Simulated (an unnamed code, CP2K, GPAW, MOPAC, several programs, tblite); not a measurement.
HgI2 (2H-MoS2 type) from semi-empirical methods to plane-wave DFT

HgI2 built on the 2H-MoS2 prototype, relaxed with r2SCAN+rVV10 in the unnamed code, was computed with several methods. The symmetry is P6_3/mmc (No. 194, hexagonal); conventional cell a = 4.156 Å, c = 14.397 Å, 35.89 Å³ an atom. Around Hg lie 6 I at 3.06 Å; around I lie 3 Hg at 3.06 Å. These are computed values for a spin-unpolarised cell that may be hypothetical; none is a measurement.

```yaml
crystal:
  lattice:
    - [4.15587, 0.00000, 0.00000]
    - [-2.07793, 3.59909, 0.00000]
    - [0.00000, 0.00000, 14.39655]
  atoms:
    - { symbol: Hg, position: [0.33333, 0.66667, 0.25000] }
    - { symbol: Hg, position: [0.66667, 0.33333, 0.75000] }
    - { symbol: I, position: [0.66667, 0.33333, 0.38246] }
    - { symbol: I, position: [0.66667, 0.33333, 0.11754] }
    - { symbol: I, position: [0.33333, 0.66667, 0.88246] }
    - { symbol: I, position: [0.33333, 0.66667, 0.61754] }
```

Gaps and times are for a single point on this cell; volume and bulk modulus come from each method's own relaxation or energy curve at fixed shape, which is too stiff where a cell has free coordinates or axes. Times are rough, from shared hosts (Arm Neoverse V1), and each method has its own mesh and cell size. A double dagger marks a value from a curve with shape and coordinates held. PM6 (MOPAC), PM7 (MOPAC), GFN1-xTB (tblite), GFN2-xTB (tblite) treat a cluster of cells at its zone centre, which samples few k points: where these miss a band edge, the gap comes out too large for that reason alone. Gaps from k meshes are read at a limited set of points (mesh, symmetry points, PBE's band edges), so each method's own least gap may be somewhat smaller. xTB and the PM methods were fitted mostly to molecules, and can miss a solid's gap by electronvolts. Minimal bases can be far off for gaps. Curves at held shape can't give the bulk modulus of a layered or molecular crystal, so none is listed. GLLB-SC's gap includes the derivative discontinuity. d marks a direct gap, i an indirect one (no mark: not told apart), a dash a value that wasn't computed or didn't pass its checks.

| method | kind | gap (eV) | own volume (Å³/atom) | bulk modulus (GPa) | atoms computed | processor time |
| --- | --- | --- | --- | --- | --- | --- |
| GFN1-xTB (tblite) | tight binding | 3.55 | 36.39‡ | – | 54 | – |
| GFN2-xTB (tblite) | tight binding | 2.06 | – | – | 54 | – |
| light PBE (260 eV, its own mesh) | light plane-wave | 0.45 i | – | – | 6 | 4.5 s |
| PM6 (MOPAC) | semi-empirical | 6.48 | – | – | 54 | – |
| PM7 (MOPAC) | semi-empirical | 6.51 | 36.01‡ | – | 54 | – |
| PBE/SZV (CP2K) | small basis | 1.07 i | – | – | 6 | – |
| PBE | semilocal | 0.46 i | – | – | 6 | 28 s |
| PBE/DZVP (CP2K) | small basis | 0.62 i | 38.64‡ | – | 6 | – |
| r2SCAN | semilocal | 0.69 i | – | – | 6 | 66 s |
| GLLB-SC (GPAW) | model potential | 0.92 | – | – | 6 | – |

Against r2SCAN (0.69 eV) the nearest gap at the points sampled is that of PBE/DZVP (CP2K) (-0.07 eV) and the farthest that of PM7 (MOPAC) (+5.81 eV). r2SCAN is only a yardstick of convenience: semilocal gaps usually lie below measured ones, which GLLB-SC and hybrids aim to mend.

Spin-orbit coupling is left out; in compounds of Pb, Bi, Tl or Hg it can lower a gap by up to about 1 eV, split its edges or invert the bands.
